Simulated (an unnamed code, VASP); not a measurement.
## Nb2As: VASP beside the unnamed code

```
Nb As
1.0
     0.00000    3.05871    3.05871
     3.05871    0.00000    3.05871
     3.05871    3.05871    0.00000
Nb As
2 1
Direct
  0.25000 0.25000 0.25000
  0.75000 0.75000 0.75000
  0.50000 0.50000 0.50000
```

Alike in both runs: functional PBE; k mesh 14 × 14 × 14; occupations gaussian, width 0.1 eV; no spin polarisation.

The unnamed code relaxed the structure, and its values are those at the end. VASP's run is a single point on that final structure, the one shown.

```csv
,VASP,unnamed code
version,VASP 6.6.1,unnamed code
potentials or method,"VASP PAW PBE potentials, release 64 (Nb_sv, As)","scalar-relativistic, plane waves, PAW"
plane-wave cutoff (eV),520,420
valence electrons in the cell,31,41
```

```tsv
	VASP	unnamed code	unnamed code less VASP
gap on the k mesh at the Fermi level (eV)	none	none	-
pressure (GPa)	0.0	0.0	+0.03
```

A gap of «none» marks a metal or a gap that the smearing closes. The two sets of potentials don't hold the same shells in valence.

How long it took:

|  | VASP | unnamed code |
| --- | --- | --- |
| wall time | not given | 31 s |
| run on | 1 core | 1 thread |
| processor | Intel Xeon Platinum 8375C (Ice Lake) | Arm Neoverse V2 |
| launch command | `mpirun -np 1 vasp_std > vasp.out` | `dft run input.yaml --threads 1 --pin off --max-ram 2048MiB --backend cpu --events-out ev --progress --plain --runs-dir out` |

Each run was timed once on a host shared with other jobs, which can slow it. The unnamed code's time covers its whole relaxation, of 4 steps. The unnamed code was a development build.
